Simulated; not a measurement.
ZnSi2N2: competing structures

All numbers below come from DFT PBE, scalar-relativistic, plane waves, PAW. Settings: cutoff 420 eV, Γ-centred meshes spaced at most about 0.3 Å⁻¹, and about 0.25 Å⁻¹ or finer for metals (2π included), Gaussian smearing. No spin polarisation.

Energies over the elements count from the elements' standard structures at the same level (N₂ as a molecule), with no fitted energy shifts.

Temperature and zero-point effects are left out. Only the structures computed here compete, so a lower one can exist. The k mesh leaves some 4 meV/atom of noise in the energy of each metallic cell. No dispersion correction is applied, so the spacing and binding between layers, chains or molecules are poorly described (P-3m1 at 13.9 Å³/atom), and this can change margins and order among such cells.

Invented guesses were relaxed alike, and ends that match in structure were merged. ΔE counts from the first row. Coordination counts N atoms around Si and Zn (those within 1.25 times the shortest such distance or 1.15 times the sum of covalent radii; a plus sign parts nearer from farther groups; the shortest distance is added where it is long for a bond). The ends were matched against large subsets of the Crystallography Open Database and the Materials Project, so a missing match doesn't prove that a structure is unreported.

```
#                           reached from  type and space group  atoms  Å³/atom             coordination  ΔE (meV/atom)  gap on mesh (eV)  in databases
1                  YbMn2Sb2 type (P-3m1)       P-3m1 (No. 164)      5     13.9    Zn 6 from 3.4 Å, Si 3              0              0.00      no match
2                  Ba2ZnN2 type (I4/mmm)      I4/mmm (No. 139)      5     11.2    Zn 2 from 2.9 Å, Si 5            484              0.00      no match
3                 SrNi2Sb2 type (I4/mmm)      I4/mmm (No. 139)      5     11.0    Zn 8 from 2.8 Å, Si 4            485              0.00      no match
4                 EuB2C2 type (P4_2/mmc)    P4_2/mmc (No. 131)     10     11.5  Zn 8 from 3.2 Å, Si 2+2            529              0.00      no match
5  CaH2O2 type (C2), changed on relaxing       P-3m1 (No. 164)      5     13.4               Zn 6, Si 1            657              0.00      no match
6                  BaB2Rh2 type (I4/mmm)      I4/mmm (No. 139)      5     13.8    Zn 2 from 2.6 Å, Si 4            753              0.00      no match
7                 CeMg2Si2 type (P4/mmm)      P4/mmm (No. 123)      5     13.0    Zn 8 from 3.5 Å, Si 4           1235              0.00      no match
```

The lowest: Space group P-3m1 (No. 164), trigonal, a = 2.861 Å, c = 9.819 Å. Zn has 6 Zn at 2.86 Å and 6 Si at 2.87 Å; around Si lie 3 N at 1.76 Å, 6 Si at 2.86 Å and 3 Zn at 2.87 Å; N is surrounded by 3 Si at 1.76 Å. Its energy over the elements is −0.32 eV/atom. It lies below the elements, which doesn't yet make it stable against other compounds or structures. An observed structure of this formula, if there is one, may be missing.

Space group P-3m1 (No. 164). a = 2.861 Å, b = 2.861 Å, c = 9.819 Å, α = 90.00°, β = 90.00°, γ = 120.00°
```
atom  site  symmetry       x       y       z
  Zn    1a      -3m.  0.0000  0.0000  0.0000
  Si    2d       3m.  0.3333  0.6667  0.7612
   N    2d       3m.  0.3333  0.6667  0.3005
```

The second: Space group I4/mmm (No. 139), tetragonal, a = 2.746 Å, c = 14.814 Å. Zn is surrounded by 4 Zn at 2.75 Å, 2 N at 2.88 Å and 8 Si at 3.22 Å; Si has 5 N at 1.96–1.97 Å, 4 Si at 2.75 Å, 4 Si at 2.99 Å and 4 Zn at 3.22 Å; N is surrounded by 5 Si at 1.96–1.97 Å, 4 N at 2.55 Å, 4 N at 2.75 Å and 1 Zn at 2.88 Å. The shortest distance is 1.76 Å (Si–N) in the first and 1.96 Å (Si–N) in the second. Cells relaxed within their symmetry can be saddle points. Some types were kept out of the candidates beforehand, so the set may lack a known form.
